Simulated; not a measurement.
The calculation used DFT PBE, scalar-relativistic, plane waves, PAW. Cutoff 420 eV, Γ-centred meshes of about 0.25 Å⁻¹ or finer for metals and 0.3 Å⁻¹ for insulators (2π included), Gaussian smearing. No spin polarisation.

Relaxed structures of BaNaH3Pd, with energies over the first row. Coordination counts H atoms around Ba, Na and Pd (those within 1.25 times the shortest such distance or 1.15 times the sum of covalent radii, 1.27 where that leaves under three; a plus sign parts nearer from farther groups).

```
#    form                          sites  V (Å³/atom)        coordination  ΔE (meV/atom)
1    Pmmn  Na 2b; Ba 2a; H 4e, 2b; Pd 2a         16.9    Ba 8, Na 2, Pd 2              0
2  Cmc2_1  Na 4a; Ba 4a; H 8b, 4a; Pd 4a         17.3  Ba 7, Na 3+2, Pd 3              3
3    P4mm  Na 1b; Ba 1a; H 2c, 1b; Pd 1a         16.4  Ba 4+4, Na 5, Pd 4            148
```

A further structure, relaxed alike:

```cif
data_structure
_symmetry_space_group_name_H-M 'P 1'
_symmetry_Int_Tables_number 1
_cell_length_a 6.0881
_cell_length_b 6.0881
_cell_length_c 9.1146
_cell_angle_alpha 90.000
_cell_angle_beta 90.000
_cell_angle_gamma 143.534
_cell_volume 200.79
loop_
_atom_site_label
_atom_site_type_symbol
_atom_site_fract_x
_atom_site_fract_y
_atom_site_fract_z
_atom_site_occupancy
Na1 Na 0.00000 0.00000 0.50000 1
Na2 Na 0.00000 0.00000 0.00000 1
Ba1 Ba 0.27633 0.72367 0.75000 1
Ba2 Ba 0.72367 0.27633 0.25000 1
H1 H 0.65289 0.34711 0.58988 1
H2 H 0.34711 0.65289 0.41012 1
H3 H 0.34711 0.65289 0.08989 1
H4 H 0.65289 0.34711 0.91012 1
H5 H 0.00534 0.99466 0.75000 1
H6 H 0.99466 0.00534 0.25000 1
Pd1 Pd 0.55903 0.44097 0.75000 1
Pd2 Pd 0.44097 0.55903 0.25000 1
```

Problem. Where does it fall in the ranking, and at what energy?

Solution. It falls between rows 2 and 3, 40 meV/atom above row 1, with space group Cmcm (No. 63) and 16.7 Å³/atom. Counting H atoms around Ba, Na and Pd, this cell has Ba 4+5, Na 2+4, Pd 2+2 and row 1 has Ba 8, Na 2, Pd 2. Na has 2 H at 2.28 Å, 4 H at 2.73 Å, 4 Pd at 3.05 Å, 2 Na at 3.81 Å and 6 Ba at 3.92–3.94 Å; Ba is surrounded by 4 H at 2.79 Å, 5 H at 3.13–3.26 Å, 3 Pd at 3.15–3.27 Å, 2 Ba at 3.81 Å and 6 Na at 3.92–3.94 Å; around H on a site of symmetry m lie 1 Pd at 1.82 Å, 2 Na at 2.73 Å, 2 Ba at 2.79 Å, 3 H at 2.92–2.94 Å and 1 Ba at 3.20 Å; Pd has 2 H at 1.82 Å, 2 H at 2.00 Å, 4 Na at 3.05 Å and 3 Ba at 3.15–3.27 Å; 1 more site not described.

For metals, differences of a few meV/atom aren't resolved. With hydrogen, zero-point motion can shift such differences by 10 meV/atom or more. Trial moments fell under 0.15 μB along the way in Cmc2_1 and P4mm; another start might hold them. With atoms moved at random, row 1 and the further cell went lower on a coarse mesh, which no converged run confirmed. Other cells relaxed within their symmetry can be saddle points. The part of the Crystallography Open Database at hand lists BaNaH3Pd in space group No. 194, which no cell shown has.

Wall time of the runs with 6 to 12 atoms in the input, where recorded: PBE single point (2 runs), 17 to 45 s each; PBE cell relaxation (4 runs), 1.9 to 8.8 min each. They ran on one thread of Intel Xeon Platinum 8488C (Sapphire Rapids). Launch command: `dft run input.yaml --threads 1 --pin off --max-ram 2560MiB --backend cpu --events-out ev --progress --plain --runs-dir out`. This isn't a like-for-like benchmark. The hosts were shared with other jobs. The program was a development build.
